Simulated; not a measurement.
Crystal: NbW.

```
Nb W
1.0
     0.00000    2.67328    2.67328
     2.67328    0.00000    2.67328
     2.67328    2.67328    0.00000
Nb W
1 1
Direct
  0.00000 0.00000 0.00000
  0.50000 0.50000 0.50000
```

The cell was built by a generator and needn't be a form met in nature.

```yaml
Program: an electronic-structure code
Task: relaxation of cell and atoms
Functional: PBE0
Potentials_or_basis: built-in PAW
Cutoff: "420 eV (not typed: the program's choice for these potentials)"
k_mesh: 5 × 5 × 5
Occupations: fermi-dirac, width 0.05 eV
Spin: no spin polarisation
```

At the start: volume 19.10 Å³/atom.

**Question.** Where does the relaxation end?

**Answer.** It ends after 4 steps and the volume is 18.70 Å³/atom (-2.1 %); space group Fm-3m (No. 225, to 0.05 Å).

Step by step:
```tsv
step	energy change (eV)	largest force (eV/Å)	volume (Å³)
1	0.0000	0.0000	38.21
2	-0.0102	0.0000	37.44
3	-0.0103	0.0000	37.39
4	-0.0100	0.0000	37.39
```

Final structure:
```cif
data_structure
_symmetry_space_group_name_H-M 'P 1'
_symmetry_Int_Tables_number 1
_cell_length_a 3.7535
_cell_length_b 3.7535
_cell_length_c 3.7535
_cell_angle_alpha 60.000
_cell_angle_beta 60.000
_cell_angle_gamma 60.000
_cell_volume 37.39
loop_
_atom_site_label
_atom_site_type_symbol
_atom_site_fract_x
_atom_site_fract_y
_atom_site_fract_z
_atom_site_occupancy
Nb1 Nb 0.00000 0.00000 0.00000 1
W1 W 0.50000 0.50000 0.50000 1
```

Caveat: the k mesh is coarse (spacing up to 0.41 Å⁻¹), so the values aren't converged, least of all with exact exchange; the plane-wave basis is chosen anew once the cell has moved, so the energies of steps on either side of that aren't comparable; the PAW data sets come from PBE, with cores solved anew for the run's functional, which leaves a small shift of forces and pressure.

Timing: the PBE0 cell relaxation behind this (2 atoms in its input) took 26 s of wall time on one NVIDIA H100 GPU, with 2 threads of AMD EPYC 7R13 (Zen 3). The host was shared, so the time is rough. The program was a development build.
